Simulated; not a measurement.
# YbMg2Sb2 (element-swapped structure): how the settings move a single-point run

Question: which choices in the input matter for YbMg2Sb2 (element-swapped structure)?

Program: an electronic-structure code. Level of theory: reference: DFT r2SCAN, plane waves, PAW, scalar-relativistic, no spin polarisation. These are calculated values, not measurements.

## (1) The structure to begin with

It takes space group P-3m1 (No. 164, trigonal). The conventional cell has a = 4.617 Å, b = 4.617 Å, c = 7.692 Å, α = 90.00°, β = 90.00°, γ = 120.00°. Mg (site symmetry 3m) has 4 Sb at 2.81 to 2.86 Å as nearest neighbours. Sb (site symmetry 3m) is surrounded by 4 Mg at 2.81 to 2.86 Å. Around Yb (site symmetry -3m) lie 6 Sb at 3.32 Å.

Coordinates:

```
Mg Sb Yb
1.0
     9.23376    0.00000    0.00000
    -2.30844    3.99834    0.00000
     0.00000    0.00000    7.69153
Mg Sb Yb
4 4 2
Direct
  0.16665 0.66670 0.62860
  0.66665 0.66670 0.62860
  0.33335 0.33330 0.37140
  0.83335 0.33330 0.37140
  0.16665 0.66670 0.25710
  0.66665 0.66670 0.25710
  0.33335 0.33330 0.74290
  0.83335 0.33330 0.74290
  0.00000 0.00000 0.00000
  0.50000 0.00000 0.00000
```

## (2) Baseline

Contents of input.yaml:

```yaml
crystal:
  lattice:
    - [9.23376093, 0.0, 0.0]
    - [-2.30844023, 3.9983367, 0.0]
    - [0.0, 0.0, 7.69152637]
  atoms:
    - { symbol: Mg, position: [0.16665, 0.6667, 0.6286] }
    - { symbol: Mg, position: [0.66665, 0.6667, 0.6286] }
    - { symbol: Mg, position: [0.33335, 0.3333, 0.3714] }
    - { symbol: Mg, position: [0.83335, 0.3333, 0.3714] }
    - { symbol: Sb, position: [0.16665, 0.6667, 0.2571] }
    - { symbol: Sb, position: [0.66665, 0.6667, 0.2571] }
    - { symbol: Sb, position: [0.33335, 0.3333, 0.7429] }
    - { symbol: Sb, position: [0.83335, 0.3333, 0.7429] }
    - { symbol: Yb, position: [0.0, 0.0, 0.0] }
    - { symbol: Yb, position: [0.5, 0.0, 0.0] }
  symmetry: { tolerance: 0.0003 }
kpoints:
  mp_grid: { grid: [3, 6, 3], shift: [0, 0, 0] }
magnetization:
  spin_polarized: false
scf:
  occupations: { method: gaussian, width: 0.0272 }
hamiltonian:
  pseudopotentials: { kind: paw }
  xc: r2scan
basis:
  ecutwfc: 500
output:
  forces: true
  stress: true
  eigenvalues: true
```

On the command line:

```sh
> dft run input.yaml --threads 1 --pin off --max-ram 2560MiB --backend cpu --events-out ev --progress --plain --runs-dir out
```

Output, cut to the lines that bear on the results:

```text
Warning: the atoms were moved onto the symmetric positions of the space group found under crystal.symmetry.tolerance 3.0e-4 (fractional; no operation is sought that the atoms, as they stand in a round, miss by more than twice it, and no atom is moved by as much as it), and the run uses [...]
Warning: RAYON_NUM_THREADS=1 ignored (pool sized by the plan → 1); use --threads N
[...]
Pseudopotentials: kind: paw
Pseudopotential: Mg, paw, valence charge 10, recommended cutoff 500 eV (meta_gga), Mg.paw
Pseudopotential: Sb, paw, valence charge 15, recommended cutoff 500 eV (meta_gga), Sb.paw
Pseudopotential: Yb, paw, valence charge 24, recommended cutoff 500 eV (meta_gga), Yb.paw
Functional definition: r2SCAN
[...]
Crystal: 10 atoms, lattice volume = 283.969 Å³
Basis set: ecut = 500 eV, 7233 PW (Γ), exchange–correlation on 288×144×240 points (64 copies of the dense FFT grid, shifted against one another)
Bands: 89, of which v1, the nominal top of the filled ones, is band 74 counted from 1 (73 counted from 0)
Symmetry: 8 space group operations
Space group: P-3m1 (ITA 164), of the structure as read, at distance tolerance 2.0e-3 Å
k-points: 20 of 54
[...]
SCF iter   1: F=—  HF=-61322.244553 eV  |F-HF|=—  |Δ(HF+E_count)|=         —  Δρ=1.63e-2  dr2=6.96e-1  dr2_τ=2.35e-2  ethr=1.77e-3  ⟨swp⟩=6.5  Hψ=6734  notcnv=0  defer=22
[...]
SCF iter  14: F=-61322.133577 eV  HF=-61322.133577 eV  |F-HF|=6.43e-8  |Δ(HF+E_count)|=   6.36e-8  Δρ=4.15e-6  dr2=5.04e-8  dr2_τ=3.11e-9  ethr=6.76e-11  ⟨swp⟩=11.5  Hψ=8767  notcnv=0
[...]
SCF converged after 14 iterations
Free energy (F): -61322.133577 eV
[...]
E sigma→0 (E₀):  -61322.133531 eV
Entropy (-TS):   -0.000092 eV (-0.009 meV/atom)
Fermi energy:    9.101417 eV
[...]
--- Forces (eV/Å), atoms counted from 1 ---
  atom   1  Mg     0.00104657     0.00060424     0.11393709
  atom   2  Mg     0.00104657     0.00060424     0.11393709
  atom   3  Mg    -0.00104657    -0.00060424    -0.11393709
  atom   4  Mg    -0.00104657    -0.00060424    -0.11393709
  atom   5  Sb     0.00109095     0.00062986    -0.66468508
  atom   6  Sb     0.00109095     0.00062986    -0.66468508
  atom   7  Sb    -0.00109095    -0.00062986     0.66468508
  atom   8  Sb    -0.00109095    -0.00062986     0.66468508
[...]
--- Stress (GPa, compression-positive) ---
        0.426220       0.002353      -0.001197
        0.002353       0.423503      -0.000691
       -0.001197      -0.000691      -0.766012
  P = ⅓ Tr σ = 0.0279 GPa (0.279 kbar)
--- Band table (eV; the first three rows and the last of 20) ---
[...]
```

Run time: 79 s. Hardware: 1 thread of Intel Xeon Platinum 8488C (Sapphire Rapids), shared host; peak memory 1.5 GiB.

## (3) Variant: n_extra_bands 4, mixing.algorithm msr1, mixing.beta 0.1, mixing.ndim 8

input.yaml, as its differences from that of step 2:

```diff
@@ -23,2 +23,4 @@
   occupations: { method: gaussian, width: 0.0272 }
+  n_extra_bands: 4
+  mixing: { algorithm: msr1, beta: 0.1, ndim: 8 }
 hamiltonian:
```

On the command line:

```sh
> dft run input.yaml --threads 1 --pin off --max-ram 2560MiB --backend cpu --events-out ev --progress --plain --runs-dir out
```

Output, cut to the lines that bear on the results:

```text
Warning: the atoms were moved onto the symmetric positions of the space group found under crystal.symmetry.tolerance 3.0e-4 (fractional; no operation is sought that the atoms, as they stand in a round, miss by more than twice it, and no atom is moved by as much as it), and the run uses [...]
Warning: RAYON_NUM_THREADS=1 ignored (pool sized by the plan → 1); use --threads N
scf.n_extra_bands = 4 over 74 filled bands (N_el = 148.0): the run solves 78 bands
[...]
Pseudopotentials: kind: paw
Pseudopotential: Mg, paw, valence charge 10, recommended cutoff 500 eV (meta_gga), Mg.paw
Pseudopotential: Sb, paw, valence charge 15, recommended cutoff 500 eV (meta_gga), Sb.paw
Pseudopotential: Yb, paw, valence charge 24, recommended cutoff 500 eV (meta_gga), Yb.paw
Functional definition: r2SCAN
[...]
Crystal: 10 atoms, lattice volume = 283.969 Å³
Basis set: ecut = 500 eV, 7233 PW (Γ), exchange–correlation on 288×144×240 points (64 copies of the dense FFT grid, shifted against one another)
[...]
SCF iter  11: F=-61322.133577 eV  HF=-61322.133577 eV  |F-HF|=1.09e-8  |Δ(HF+E_count)|=   1.40e-7  Δρ=2.17e-6  dr2=3.75e-8  dr2_τ=9.93e-10  ethr=6.76e-11  ⟨swp⟩=4.3  Hψ=8529  notcnv=0
[...]
SCF converged after 11 iterations
Free energy (F): -61322.133577 eV
[...]
E sigma→0 (E₀):  -61322.133530 eV
Entropy (-TS):   -0.000093 eV (-0.009 meV/atom)
Fermi energy:    9.101478 eV
[...]
--- Forces (eV/Å), atoms counted from 1 ---
  atom   1  Mg     0.00104633     0.00060410     0.11391457
  atom   2  Mg     0.00104633     0.00060410     0.11391457
  atom   3  Mg    -0.00104633    -0.00060410    -0.11391457
  atom   4  Mg    -0.00104633    -0.00060410    -0.11391457
  atom   5  Sb     0.00109197     0.00063045    -0.66470127
  atom   6  Sb     0.00109197     0.00063045    -0.66470127
  atom   7  Sb    -0.00109197    -0.00063045     0.66470127
  atom   8  Sb    -0.00109197    -0.00063045     0.66470127
[...]
--- Stress (GPa, compression-positive) ---
        0.426147       0.002353      -0.001196
        0.002353       0.423430      -0.000691
       -0.001197      -0.000691      -0.766027
  P = ⅓ Tr σ = 0.0278 GPa (0.278 kbar)
--- Band table (eV; the first three rows and the last of 20) ---
[...]
```

Wall time 65 s (1 thread of Intel Xeon Platinum 8488C (Sapphire Rapids), shared host); peak memory 1.4 GiB.

Same state: the changed band count and mixing leaves the energy within 0.5 meV/atom. Cost: 11 SCF cycles against 14.

## (4) Changing settings: dispersion d4

input.yaml, as its differences from that of step 2:

```diff
@@ -26,2 +26,3 @@
   xc: r2scan
+  dispersion: d4
 basis:
```

On the command line:

```sh
> dft run input.yaml --threads 1 --pin off --max-ram 2560MiB --backend cpu --events-out ev --progress --plain --runs-dir out
```

Output, cut to the lines that bear on the results:

```text
Warning: the atoms were moved onto the symmetric positions of the space group found under crystal.symmetry.tolerance 3.0e-4 (fractional; no operation is sought that the atoms, as they stand in a round, miss by more than twice it, and no atom is moved by as much as it), and the run uses [...]
Warning: RAYON_NUM_THREADS=1 ignored (pool sized by the plan → 1); use --threads N
[...]
Pseudopotentials: kind: paw
Pseudopotential: Mg, paw, valence charge 10, recommended cutoff 500 eV (meta_gga), Mg.paw
Pseudopotential: Sb, paw, valence charge 15, recommended cutoff 500 eV (meta_gga), Sb.paw
Pseudopotential: Yb, paw, valence charge 24, recommended cutoff 500 eV (meta_gga), Yb.paw
Functional definition: r2SCAN
[...]
Crystal: 10 atoms, lattice volume = 283.969 Å³
Basis set: ecut = 500 eV, 7233 PW (Γ), exchange–correlation on 288×144×240 points (64 copies of the dense FFT grid, shifted against one another)
Bands: 89, of which v1, the nominal top of the filled ones, is band 74 counted from 1 (73 counted from 0)
Symmetry: 8 space group operations
[...]
SCF iter  14: F=-61323.134946 eV  HF=-61323.134946 eV  |F-HF|=6.43e-8  |Δ(HF+E_count)|=   6.36e-8  Δρ=4.15e-6  dr2=5.04e-8  dr2_τ=3.11e-9  ethr=6.76e-11  ⟨swp⟩=11.5  Hψ=8767  notcnv=0
[...]
SCF converged after 14 iterations
Free energy (F): -61323.134946 eV
[...]
E sigma→0 (E₀):  -61323.134900 eV
Entropy (-TS):   -0.000092 eV (-0.009 meV/atom)
Fermi energy:    9.101417 eV
[...]
--- Forces (eV/Å), atoms counted from 1 ---
  atom   1  Mg     0.00104587     0.00060383     0.11301995
  atom   2  Mg     0.00104587     0.00060383     0.11301995
  atom   3  Mg    -0.00104587    -0.00060383    -0.11301995
  atom   4  Mg    -0.00104587    -0.00060383    -0.11301995
  atom   5  Sb     0.00109005     0.00062934    -0.66317550
  atom   6  Sb     0.00109005     0.00062934    -0.66317550
  atom   7  Sb    -0.00109005    -0.00062934     0.66317550
  atom   8  Sb    -0.00109005    -0.00062934     0.66317550
[...]
--- Stress (GPa, compression-positive) ---
       -0.103594       0.002353      -0.001198
        0.002353      -0.106310      -0.000691
       -0.001198      -0.000692      -1.289091
  P = ⅓ Tr σ = -0.4997 GPa (-4.997 kbar)
--- Band table (eV; the first three rows and the last of 20) ---
[...]
```

It took 85 s on 1 thread of Intel Xeon Platinum 8488C (Sapphire Rapids), shared host; peak memory 1.5 GiB.

The energy moves by -100.1 meV/atom, nearly all of it the dispersion term itself (-100.1 meV/atom); that offset belongs to the model and is no gain or loss of stability; the pressure goes from 0.0 to -0.5 GPa.

## (5) Changing settings: mp_grid.shift [0.5, 0.5, 0.5], mixing.algorithm broyden, mixing.beta 0.1, mixing.ndim 4

input.yaml, as its differences from that of step 2:

```diff
@@ -18,3 +18,3 @@
 kpoints:
-  mp_grid: { grid: [3, 6, 3], shift: [0, 0, 0] }
+  mp_grid: { grid: [3, 6, 3], shift: [0.5, 0.5, 0.5] }
 magnetization:
@@ -23,2 +23,3 @@
   occupations: { method: gaussian, width: 0.0272 }
+  mixing: { algorithm: broyden, beta: 0.1, ndim: 4 }
 hamiltonian:
```

On the command line:

```sh
> dft run input.yaml --threads 1 --pin off --max-ram 2560MiB --backend cpu --events-out ev --progress --plain --runs-dir out
```

Output, cut to the lines that bear on the results:

```text
Warning: the atoms were moved onto the symmetric positions of the space group found under crystal.symmetry.tolerance 3.0e-4 (fractional; no operation is sought that the atoms, as they stand in a round, miss by more than twice it, and no atom is moved by as much as it), and the run uses [...]
Warning: crystal.symmetry: narrowed to the stabiliser of the k-point mesh — unitary ops 8 → 4; excluded 4 operations that carry a point of the 3×6×3 mesh (shift [0.5, 0.5, 0.5]) off the mesh (the run samples exactly the mesh kpoints.mp_grid names, as under crystal.symmetry.detect: false, [...]
Warning: RAYON_NUM_THREADS=1 ignored (pool sized by the plan → 1); use --threads N
[...]
Pseudopotentials: kind: paw
Pseudopotential: Mg, paw, valence charge 10, recommended cutoff 500 eV (meta_gga), Mg.paw
Pseudopotential: Sb, paw, valence charge 15, recommended cutoff 500 eV (meta_gga), Sb.paw
Pseudopotential: Yb, paw, valence charge 24, recommended cutoff 500 eV (meta_gga), Yb.paw
Functional definition: r2SCAN
[...]
Crystal: 10 atoms, lattice volume = 283.969 Å³
[...]
SCF iter  22: F=-61322.160736 eV  HF=-61322.160736 eV  |F-HF|=3.65e-8  |Δ(HF+E_count)|=   3.39e-8  Δρ=6.28e-6  dr2=4.65e-8  dr2_τ=9.12e-10  ethr=6.76e-11  ⟨swp⟩=12.5  Hψ=11201  notcnv=0
[...]
SCF converged after 22 iterations
Stability not checked: this state was not tested for a lower state beside it, because the mixer in use, unlike msr1, does not test its closes by its own steps (another_mixer; see scf.mixing.algorithm and scf.lower_state_search)
Free energy (F): -61322.160736 eV
[...]
E sigma→0 (E₀):  -61322.160736 eV
Fermi energy:    9.151315 eV
[...]
--- Forces (eV/Å), atoms counted from 1 ---
  atom   1  Mg     0.00119243     0.00052479     0.11823875
  atom   2  Mg     0.00119243     0.00052479     0.11823875
  atom   3  Mg    -0.00119243    -0.00052479    -0.11823875
  atom   4  Mg    -0.00119243    -0.00052479    -0.11823875
  atom   5  Sb    -0.00110562     0.00190437    -0.67392819
  atom   6  Sb    -0.00110562     0.00190437    -0.67392819
  atom   7  Sb     0.00110562    -0.00190437     0.67392819
  atom   8  Sb     0.00110562    -0.00190437     0.67392819
[...]
--- Stress (GPa, compression-positive) ---
        0.367672       0.032946      -0.006444
        0.032946       0.400311       0.002327
       -0.006444       0.002326      -0.760108
  P = ⅓ Tr σ = 0.0026 GPa (0.026 kbar)
--- Band table (eV; the first three rows and the last of 27) ---
[...]
```

It took 2.5 min on 1 thread of Intel Xeon Platinum 8488C (Sapphire Rapids), shared host; peak memory 1.5 GiB.

Changing the k-point mesh and mixing moves the energy by -2.7 meV/atom, and the gap on the mesh goes from 0.09 to 0.23 eV. The energy is not variational in the mesh, so the sign tells nothing. Of the settings changed, the mesh is the one that moves energies this far. A gap read on a mesh depends on which points the mesh holds, and a coarse mesh shifts the density too. Cost: 22 SCF cycles against 14, 2.5 min against 79 s.

## (6) A run with other settings

input.yaml, as its differences from that of step 2:

```diff
@@ -22,3 +22,4 @@
 scf:
-  occupations: { method: gaussian, width: 0.0272 }
+  occupations: { method: gaussian, width: 2.0 }
+  max_iter: 75
 hamiltonian:
```

On the command line:

```sh
> dft run input.yaml --threads 1 --pin off --max-ram 2560MiB --backend cpu --events-out ev --progress --plain --runs-dir out
```

Output, cut to the lines that bear on the results:

```text
Warning: the atoms were moved onto the symmetric positions of the space group found under crystal.symmetry.tolerance 3.0e-4 (fractional; no operation is sought that the atoms, as they stand in a round, miss by more than twice it, and no atom is moved by as much as it), and the run uses [...]
Warning: RAYON_NUM_THREADS=1 ignored (pool sized by the plan → 1); use --threads N
band count auto-derived: 118, from the close of a first SCF at 89 (N_el = 148.0; filled up to band 74; 89 by the electrons, moments and atoms)
[...]
Pseudopotentials: kind: paw
Pseudopotential: Mg, paw, valence charge 10, recommended cutoff 500 eV (meta_gga), Mg.paw
Pseudopotential: Sb, paw, valence charge 15, recommended cutoff 500 eV (meta_gga), Sb.paw
Pseudopotential: Yb, paw, valence charge 24, recommended cutoff 500 eV (meta_gga), Yb.paw
Functional definition: r2SCAN
[...]
Crystal: 10 atoms, lattice volume = 283.969 Å³
Basis set: ecut = 500 eV, 7233 PW (Γ), exchange–correlation on 288×144×240 points (64 copies of the dense FFT grid, shifted against one another)
[...]
  atom   7  Sb    -0.00101368    -0.00058525     0.85939538
  atom   8  Sb    -0.00101368    -0.00058525     0.85939538
[...]
--- Band table (eV; the first three rows and the last of 20) ---
[...]
Of that result alone: the bands leave out some 3.622e-3 electrons a cell, over the threshold 1e-3 (by scf.eigensolver.empty_state_threshold): the first level above them, at 12.6551 eV, would hold 7.138e-3 of 2 at k-index 0, k = (0.0000, 0.0000, 0.0000) — in the run's first SCF, on fewer [...]
SCF iter   5: F=-61326.026721 eV  HF=-61326.026722 eV  |F-HF|=1.52e-7  |Δ(HF+E_count)|=   2.12e-7  Δρ=5.48e-6  dr2=8.46e-8  dr2_τ=5.06e-10  ethr=6.76e-11  ⟨swp⟩=4.2  Hψ=8343  notcnv=0
[...]
SCF converged after 17 iterations (12 of them on 89 bands)
Free energy (F): -61326.026721 eV
[...]
E sigma→0 (E₀):  -61321.136950 eV
Entropy (-TS):   -9.779543 eV (-977.954 meV/atom)
Fermi energy:    8.849372 eV
[...]
--- Forces (eV/Å), atoms counted from 1 ---
[...]
--- Stress (GPa, compression-positive) ---
        0.763637       0.002635      -0.001154
        0.002635       0.760595      -0.000666
       -0.001154      -0.000666      -0.202144
  P = ⅓ Tr σ = 0.4407 GPa (4.407 kbar)
--- Band table (eV; the first three rows and the last of 20) ---
[...]
```

It took 2.6 min on 1 thread of Intel Xeon Platinum 8488C (Sapphire Rapids), shared host; peak memory 1.5 GiB.

## (7) Checking the result

This run ends as converged, with warnings (structure snapped to symmetry). Its log warns: «the atoms were moved onto the symmetric positions of the space group found under crystal.symmetry.tolerance 3.0e-4 (fractional; no operation is sought that the atoms ...»

Look at the input: scf.occupations.width is 2.0. The width is far wider than usual, so occupations near the Fermi level are blurred and the entropy term grows.

To undo it: set scf.occupations.width to 0.0272.

Changing the smearing moves the energy by +99.7 meV/atom (σ→0 values), and the pressure goes from 0.0 to 0.4 GPa, the gap on the mesh goes from 0.09 to 1.08 eV and the largest force goes from 0.66 to 0.86 eV/Å. Cost: 17 SCF cycles against 14, 2.6 min against 79 s.

## (8) All runs together

```tsv
run	ending	energy change	pressure (GPa)	gap (eV)	force (eV/Å)	cycles	time
reference	converged	0	0.0	0.09	0.66	14	79 s
1: n_extra_bands 4, mixing.algorithm msr1, mixing.beta 0.1, mixing.ndim 8	converged	0.0 meV/atom	0.0	0.09	0.66	11	65 s
2: dispersion d4	converged	-100.1 meV/atom (offset of the dispersion model)	-0.5	0.09	0.66	14	85 s
3: mp_grid.shift [0.5, 0.5, 0.5], mixing.algorithm broyden, mixing.beta 0.1, mixing.ndim 4	converged	-2.7 meV/atom	0.0	0.23	0.67	22	2.5 min
4: occupations.width 2.0	converged	+99.7 meV/atom (σ→0)	0.4	1.08	0.86	17	2.6 min
```

Residual by cycle in the longest SCF loop of each run; runs are numbered as in the table. The quantity is the density residual dr2, in eV.

```tsv
cycle	reference	run 1	run 2	run 3	run 4
1	0.696	0.69	0.696	0.695	43
3	0.465	0.0221	0.465	0.0295	27.7
5	0.119	0.00904	0.119	0.00341	0.326
7	0.023	2.7e-4	0.023	0.00173	0.00247
9	3.9e-4	2.6e-5	3.9e-4	3.6e-4	2.2e-4
11	2.7e-5	3.7e-8	2.7e-5	5.0e-5	2.9e-8
12	2.0e-5	-	2.0e-5	3.1e-5	2.0e-9
14	5.0e-8	-	5.0e-8	1.2e-5	-
16	-	-	-	2.3e-6	-
18	-	-	-	1.2e-6	-
20	-	-	-	2.4e-7	-
22	-	-	-	4.6e-8	-
```

Of the variants the dearest is «occupations.width 2.0» (2.6 min), the cheapest «n_extra_bands 4, mixing.algorithm msr1, mixing.beta 0.1, mixing.ndim 8» (65 s), on a shared host. The gap of the reference lacks spin-orbit coupling, though the cell holds Yb.

The reference is no final answer either: it has no spin polarisation, so a magnetic state may lie lower; its f shells have neither a U nor exact exchange and are poorly placed; the structure is made up and not relaxed.
